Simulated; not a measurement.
An input:

```yaml
crystal:
  lattice:
    - [3.8807551971, 0.0, 0.0]
    - [-1.9403775985, 3.3608325866, 0.0]
    - [0.0, 0.0, 2.4325492413]
  atoms:
    - { symbol: Mn, position: [1.0, 1.0, 0.0] }
    - { symbol: Mn, position: [0.3333333333, 0.6666666667, 0.5] }
    - { symbol: Mn, position: [0.6666666667, 0.3333333333, 0.5] }
hamiltonian:
  xc: rpbe
  pseudopotentials:
    kind: paw
    paw:
      Mn: "pseudopotentials/Mn.paw"
basis:
  ecutwfc: 420
  fft_grid_basis: typed
kpoints:
  mp_grid: { grid: [10, 10, 14], shift: [0, 0, 0] }
magnetization:
  spin_polarized: false
scf:
  occupations: { method: fermi_dirac, width: 0.1 }
  lower_state_search: "off"
output:
  stress: true
```

Terminal output

```
Engine: dft, x86_64-unknown-linux-gnu
Pseudopotentials: kind: paw
Pseudopotential: Mn, paw, valence charge 15, recommended cutoff 420 eV (normal) 
Functional definition: RPBE
  parameter kappa = 0.804
  parameter beta = 0.06672455060314922
  exchange = rpbe_x(kappa = kappa, mu = beta*pi^2/3)
  correlation = pbe_c(beta = beta)
Crystal: 3 atoms, lattice volume = 31.727 Å³
Basis set: ecut = 420 eV, 621 PW (Γ)
Bands: 27, of which v1, the nominal top of the filled ones, is band 23 counted from 1 (22 counted from 0)
Symmetry: 24 space group operations
Space group: P6/mmm (ITA 191), of the structure as read, at distance tolerance 3.2e-5 Å
k-points: 112 of 1400
Non-local potential: Mn, projectors of the file, l = 0: 3, l = 1: 2, l = 2: 3, l = 3: 1
PAW form: soft (Blöchl's): semilocal exchange-correlation on the pseudo side does not see the compensation charge
PAW frozen core: Mn, regenerated for the run's functional, and the local potential with it (the file was generated under x = pbe(κ = 0.804, μ = 0.2195149727645171), c = pbe(β = 0.06672455060314922))
PAW one-centre angular grid: Mn, 590 points (default); XC on 64 Gauss nodes
Initial density: superposition of atomic densities (neutral atoms: chi_scale 0, normalization atom), corrected by the library's trained network
Initial wavefunctions: pseudopotential atomic-orbital guess
Functional: x = rpbe, c = pbe(β = 0.06672455060314922)
SCF iter   1: F=—  HF=-11710.010807 eV  |F-HF|=—  |Δ(HF+E_count)|=         —  Δρ=7.26e-3  dr2=7.58e-3  ethr=1.77e-3  ⟨swp⟩=3.5  Hψ=9502  notcnv=0
SCF iter   2: F=—  HF=-11710.010985 eV  |F-HF|=—  |Δ(HF+E_count)|=   1.78e-4  Δρ=3.76e-3  dr2=2.07e-3  ethr=1.68e-5  ⟨swp⟩=2.0  Hψ=6829  notcnv=0
SCF iter   3: F=—  HF=-11710.011675 eV  |F-HF|=—  |Δ(HF+E_count)|=   6.90e-4  Δρ=1.30e-3  dr2=3.00e-4  ethr=4.61e-6  ⟨swp⟩=1.9  Hψ=3505  notcnv=0
SCF iter   4: F=—  HF=-11710.011640 eV  |F-HF|=—  |Δ(HF+E_count)|=   3.50e-5  Δρ=2.71e-4  dr2=1.23e-5  ethr=6.66e-7  ⟨swp⟩=2.7  Hψ=5400  notcnv=0
SCF iter   5: F=—  HF=-11710.011642 eV  |F-HF|=—  |Δ(HF+E_count)|=   1.81e-6  Δρ=9.05e-5  dr2=1.52e-6  ethr=2.74e-8  ⟨swp⟩=2.0  Hψ=4173  notcnv=0
SCF iter   6: F=-11710.011642 eV  HF=-11710.011642 eV  |F-HF|=1.20e-8  |Δ(HF+E_count)|=   2.91e-7  Δρ=1.59e-5  dr2=4.09e-8  ethr=2.22e-10  ⟨swp⟩=4.0  Hψ=13022  notcnv=0
SCF 1 converged in 6 iterations: F = -11710.011642 eV  dr2 = 4.09e-8
SCF converged after 6 iterations
Free energy (F): -11710.011642 eV
Harris-Foulkes:  -11710.011642 eV  (|F-HF|=1.20e-8)
Internal energy: -11709.902189 eV  (E = F + TS)
E sigma→0 (E₀):  -11709.956915 eV
Entropy (-TS):   -0.109453 eV (-36.484 meV/atom)
Fermi energy:    20.770057 eV
--- Per-component energies (eV) ---
  E_band       = -452.041109
  E_kinetic    = 928.465957
  E_local      = -4659.697887  (includes V_loc(G=0)·N_el)
  E_nonlocal   = 707.208673
  E_hartree    = 1948.284867
  E_xc         = -348.413567
  E_vxc        = -446.091435  (∫ρ·V_xc dr)
  E_paw        = -3903.597292  (= ΣΔE_a)
  E_vpaw       = -878.510540  (= ΣTr[D̂ρ^β])
  E_aug_tail   = -0.000025  (compensation charges beyond the density's cutoff)
  E_ewald      = -6382.003851
  E_core_change = -0.149063  (= ΣΔE_core)
  E_smearing   = -0.109453  (= −TS)
  E_closure    = -0.000000  (closes the sum)
  Σ components = -11710.011642   (vs F -11710.011642, Δ=0.00e0)
--- Stress (GPa, compression-positive) ---
       11.683388       0.000000       0.000000
        0.000000      11.683388       0.000000
        0.000000       0.000000      10.955765
  P = ⅓ Tr σ = 11.4408 GPa (114.408 kbar)
```

Launched by

```sh
dft run input.yaml --threads 2 --pin off --max-ram 5120MiB --backend cpu --events-out ev --progress --plain --runs-dir out
```

On 2 threads of Intel(R) Xeon(R) 6975P-C (Granite Rapids) (shared host) this took about 1.2 s of wall time and 2.3 s of CPU time.
